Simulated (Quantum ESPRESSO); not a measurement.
Runs of Quantum ESPRESSO 7.5 on MoP. Symmetry: Fm-3m, No. 225, cubic system. The conventional cell has a = 4.951 Å, b = 4.951 Å, c = 4.951 Å, α = 90.00°, β = 90.00°, γ = 90.00°. Mo (site symmetry m-3m) has 6 P at 2.48 Å as nearest neighbours. P (site symmetry m-3m) is surrounded by 6 Mo at 2.48 Å. The cell was built by a generator and needn't be a form met in nature.

```csv
level,U,mixing beta,gap on the mesh (eV),pressure (GPa)
PBEsol+U,Mo d U = 1 eV,0.3,none,-5.4
PBEsol+U,Mo d U = 5 eV,0.3,none,(c)
PBEsol+U,Mo d U = 3 eV,0.3,none,(b)
PBEsol+U,Mo d U = 8 eV,0.3,none,-5.1
PBEsol+U,Mo d U = 2 eV,0.3,none,-5.6
PBEsol+U,Mo d U = 6 eV,0.3,none,(a)
PBEsol,-,0.5,none,-5.2
PBEsol+U,Mo d U = 4 eV,0.3,none,-5.9
```

Alike in all rows: task single point; potentials or basis SSSP 1.3 efficiency PBE; no spin polarisation; cell as given; k mesh 9 × 9 × 9; cutoff (eV) 816; smearing fermi-dirac 0.05 eV.

Q: Estimate the missing entries.

A: (a) -6.1; (b) -5.7; (c) -6.0.

Caveats: the potentials were made for another functional, which shifts forces and pressure; U without spin polarisation on a metal has little footing (some runs); the U is typed as a test and isn't derived for this compound (some runs).

A k mesh can miss the band edges, and the runs leave out spin-orbit coupling on Mo.

A gap of «none» marks a metal or a gap under the smearing width.

Wall times with 2 atoms in the input: PBEsol single point, 20 s; PBEsol+U single point (7 runs), 26 to 51 s each. They ran on one thread of Arm Neoverse V1. Each time covers all that its run computed. The hosts were shared with other jobs, which can slow a run.
